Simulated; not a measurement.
Input

```yaml
crystal:
  lattice:
    - [1.6724042726, 0.0, 0.0]
    - [-0.8362021363, 1.4483445854, 0.0]
    - [0.0, 0.0, 11.9403108667]
  atoms:
    - { symbol: C, position: [0.0, 1.0, 0.0] }
    - { symbol: C, position: [1.0, 1.0, 0.5] }
    - { symbol: C, position: [0.3333333333, 0.6666666667, 0.25] }
    - { symbol: C, position: [0.6666666667, 0.3333333333, 0.75] }
hamiltonian:
  xc: lda
  pseudopotentials:
    kind: paw
    paw:
      C: "pseudopotentials/C.paw"
basis:
  ecutwfc: 420
  fft_grid_basis: typed
kpoints:
  mp_grid: { grid: [24, 24, 3], shift: [0, 0, 0] }
magnetization:
  spin_polarized: false
scf:
  occupations: { method: fermi_dirac, width: 0.1 }
  lower_state_search: "off"
output:
  stress: true
```

Output

```
Warning: the record states the generating functional pbe (its physics header spells it `PBE`), which answers neither for hamiltonian.xc's functional nor for the lda family's — results may be inconsistent (PPs are generated against a specific XC)
Engine: dft, aarch64-unknown-linux-gnu
Pseudopotentials: kind: paw
Pseudopotential: C, paw, valence charge 4, recommended cutoff 420 eV (normal) 
Functional definition: SPW92
  exchange = slater_x
  correlation = pw_c
Crystal: 4 atoms, lattice volume = 28.922 Å³
Basis set: ecut = 420 eV, 561 PW (Γ)
Bands: 12, of which v1, the nominal top of the filled ones, is band 8 counted from 1 (7 counted from 0)
Symmetry: 24 space group operations
Space group: P63/mmc (ITA 194), of the structure as read, at distance tolerance 3.1e-5 Å
k-points: 122 of 1728
Non-local potential: C, projectors of the file, l = 0: 2, l = 1: 2, l = 2: 1
PAW form: soft (Blöchl's): semilocal exchange-correlation on the pseudo side does not see the compensation charge
PAW frozen core: C, regenerated for the run's functional, and the local potential with it (the file was generated under x = pbe(κ = 0.804, μ = 0.2195149727645171), c = pbe(β = 0.06672455060314922))
PAW one-centre angular grid: C, 110 points (default); XC on 64 Gauss nodes
Initial density: superposition of atomic densities (neutral atoms: chi_scale 0, normalization atom), corrected by the library's trained network
Initial wavefunctions: pseudopotential atomic-orbital guess
Functional: x = slater, c = lda
SCF iter   1: F=—  HF=-956.171448 eV  |F-HF|=—  |Δ(HF+E_count)|=         —  Δρ=1.29e-2  dr2=3.98e-2  ethr=1.77e-3  ⟨swp⟩=4.8  Hψ=16874  notcnv=0  defer=13
automatic band count: the SCF goes on with 16 bands, as 12 were too few: the levels above may hold too much charge
SCF iter   2: F=—  HF=-956.162755 eV  |F-HF|=—  |Δ(HF+E_count)|=   8.69e-3  Δρ=7.86e-3  dr2=1.78e-2  ethr=2.49e-4  ⟨swp⟩=1.0  Hψ=2928  notcnv=0  defer=20
SCF iter   3: F=—  HF=-956.156153 eV  |F-HF|=—  |Δ(HF+E_count)|=   6.60e-3  Δρ=7.20e-4  dr2=9.91e-5  ethr=1.11e-4  ⟨swp⟩=2.6  Hψ=2714  notcnv=0  defer=20
SCF iter   4: F=—  HF=-956.156099 eV  |F-HF|=—  |Δ(HF+E_count)|=   5.38e-5  Δρ=8.11e-5  dr2=1.07e-6  ethr=6.19e-7  ⟨swp⟩=2.1  Hψ=2390  notcnv=0  defer=23
iter 5 did not close the SCF: its close was put off for the readings that it lacked (scf_convergence_deferred on its scf_iter line)
SCF iter   5: F=-956.156098 eV  HF=-956.156098 eV  |F-HF|=2.54e-9  |Δ(HF+E_count)|=   3.21e-7  Δρ=1.10e-5  dr2=1.42e-8  ethr=6.68e-9  ⟨swp⟩=2.3  Hψ=2616  notcnv=0  defer=23
SCF iter   6: F=-956.156098 eV  HF=-956.156098 eV  |F-HF|=3.16e-10  |Δ(HF+E_count)|=   1.28e-9  Δρ=1.01e-6  dr2=3.88e-10  ethr=8.87e-11  ⟨swp⟩=1.9  Hψ=5251  notcnv=0
SCF 1 converged in 6 iterations: F = -956.156098 eV  dr2 = 3.88e-10
SCF converged after 6 iterations
Free energy (F): -956.156098 eV
Harris-Foulkes:  -956.156098 eV  (|F-HF|=3.16e-10)
Internal energy: -956.118067 eV  (E = F + TS)
E sigma→0 (E₀):  -956.137083 eV
Entropy (-TS):   -0.038032 eV (-9.508 meV/atom)
Fermi energy:    10.520009 eV
--- Per-component energies (eV) ---
  E_band       = 14.087647
  E_kinetic    = 353.379059
  E_local      = -414.960658  (includes V_loc(G=0)·N_el)
  E_nonlocal   = 111.690788
  E_hartree    = 112.492964
  E_xc         = -189.308355
  E_vxc        = -235.319166  (∫ρ·V_xc dr)
  E_paw        = -363.423036  (= ΣΔE_a)
  E_vpaw       = -25.688470  (= ΣTr[D̂ρ^β])
  E_aug_tail   = 0.000028  (compensation charges beyond the density's cutoff)
  E_ewald      = -566.240187
  E_core_change = 0.251330  (= ΣΔE_core)
  E_smearing   = -0.038032  (= −TS)
  E_closure    = 0.000000  (closes the sum)
  Σ components = -956.156098   (vs F -956.156098, Δ=0.00e0)
--- Stress (GPa, compression-positive) ---
       11.169516       0.000000       0.000000
       -0.000000      11.169516       0.000000
        0.000000       0.000000       0.741708
  P = ⅓ Tr σ = 7.6936 GPa (76.936 kbar)
```

The run behind this (4 atoms in its input) took 1.2 s (wall time) on 2 threads (processor not recorded). The program was a development build.
